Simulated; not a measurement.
Competing defect configurations in cubic perovskite SrTiO3, charge 0

Calculated with an electronic-structure code (density functional theory, PAW, plane waves); no spin–orbit coupling unless a column names it. Supercell Sr8Ti8O24F, charge 0, a = 7.783 Å, b = 7.783 Å, c = 7.783 Å, α = 90.00°, β = 90.00°, γ = 90.00°, the single k point (¼, ¼, ¼) without its symmetry partners. All starts hold the same atoms, so total energies compare directly. Each was relaxed with PBEsol in a fixed cell; other functionals are single points on PBEsol atoms.

Starts (places in fractions of the cell):
- start 1: F started on an O site and O started in the widest void, 1.95 Å apart on the ideal sites at (0.250, 0.250, 0.500; 0.250, 0.500, 0.500)
- start 2: F started at a second open point at (0.250, 0.500, 0.500)
- start 3: F started on a Ti site and Ti started in the widest void, 2.75 Å apart on the ideal sites at (0.250, 0.250, 0.250; 0.500, 0.250, 0.500)
- start 4: an added F started as a split pair with an O atom at (0.250, 0.250, 0.500)
- start 5: F started midway between two neighbours at (0.375, 0.375, 0.500)
- start 6: F started in the widest void at (0.500, 0.750, 0.500)
- start 7: an added F started as a split pair with a Ti atom at (0.250, 0.250, 0.250)

Question: Which start is likely to end lowest, and by about how much?

Answer: PBEsol: start 1, start 3, start 5, start 6 (one structure), by 0.19 eV over the next; r²SCAN: start 1, start 3, start 5, start 6 (one structure), by 0.30 eV over the next.

```tsv
start	PBEsol energy above the lowest (eV)	r²SCAN energy above the lowest (eV)	moment (μB; PBEsol, r²SCAN)	nearest atoms at the end (Å)
start 1	0.03	0.03	1.0; 1.0	Ti 2.10, O 2.19, Ti 2.21, Sr 2.35
start 2	0.19	0.31	1.0; 1.0	Ti 1.97, O 2.14, O 2.14, Sr 2.29
start 3	0.00	0.00	1.0; 1.0	Ti 2.11, O 2.18, Ti 2.20, Sr 2.35
start 4	0.19	0.31	1.0; 1.0	Ti 1.97, O 2.14, O 2.14, Sr 2.29
start 5	0.04	0.03	1.0; 1.0	Ti 2.10, O 2.18, Ti 2.21, Sr 2.36
start 6	0.04	0.03	1.0; 1.0	Ti 2.12, O 2.19, Ti 2.21, Sr 2.34
start 7	0.19	0.30	1.0; 1.0	Ti 1.98, O 2.14, O 2.14, Sr 2.29
```

The functionals agree on the lowest. By r²SCAN the Boltzmann weight of the second against the lowest is about 0.03 at 1000 K, before site counts and vibrations. In start 3, start 6 an atom moved over 1.2 Å, so the end is another structure than the start's name says.

Nearest atoms count from the first placed atom, else from the first vacant site. Each end is a point of small forces, not tested as a minimum, and a lower structure may exist that no start reached. The ideal cubic host may itself distort, and open points of one kind can be equal by symmetry.

Run times: 14 timed runs behind this (inputs of 41 atoms) took 40 s to 5.8 min of wall time each (median 76 s), on 7 threads of Arm Neoverse V2. Among them: r2SCAN single point (7 runs), 40 to 50 s each; PBEsol relaxation (6 runs), 1.7 to 5.8 min each. Launch command: `dft run in.yaml --threads 7 --pin off --max-ram 13300MiB --runs-dir r --events-out ev --progress --plain`. The times give a sense of scale, and aren't a controlled comparison. The machines were shared, so the times are rough. The program was a development build.
